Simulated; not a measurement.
The elements of this relaxed trial sheet are hidden behind letters. Only a and b repeat, and vacuum parts the sheet from its images along c.

```
lattice vectors (Å)
   3.7135    0.0000    0.0000
   0.0000    3.7135    0.0000
   0.0000    0.0000   29.7946
fractional positions
X 0.0000 0.0000 0.2853
Z 0.0000 0.5000 0.2338
Z 0.5000 0.0000 0.3367
```

Computed with an electronic-structure code, DFT PBE, scalar-relativistic, plane waves, PAW. Plane waves to 420 eV, a 10×10×1 mesh through Γ for the 3-atom cell and 0.02 eV Gaussian smearing; no spin polarisation.

```
Layer group                                : p-4m2 (No. 59)
In-plane cell                              : a = 3.714 Å, b = 3.714 Å, γ = 90.0°
Area per atom                              : 4.60 Å²
Thickness between the outermost nuclei     : 3.07 Å
Formation energy                           : −0.207 eV/atom
Gap on the 10×10×1 mesh of the 3-atom cell : 0.57 eV
```

Energies are uncorrected and count from the elements' standard states at the same level.

**Question.** X is a p-block element of period 4 and Z is a p-block element of period 4. Which elements are they?

**Answer.** X = Ge, Z = Se, so the formula is GeSe2. Ge at height 1.53 Å has 4 Se at 2.41 Å; Se at height 0.00 Å has 2 Ge at 2.41 Å. Other elements may fit the hints; this set was computed.

Kohn–Sham gaps at this level usually fall short of measured ones. A structure relaxed within its symmetry needn't be a true minimum.

Wall time of the runs with 3 atoms in the input, where recorded: PBE single point, 7.8 s; PBE cell relaxation (2 runs), 38 to 71 s each. They ran on one thread of Arm Neoverse V2. Launch command: `dft run input.yaml --threads 1 --pin off --max-ram 2048MiB --backend cpu --events-out ev --progress --plain --runs-dir out`. This isn't a like-for-like benchmark. The hosts were shared with other jobs. The program was a development build.
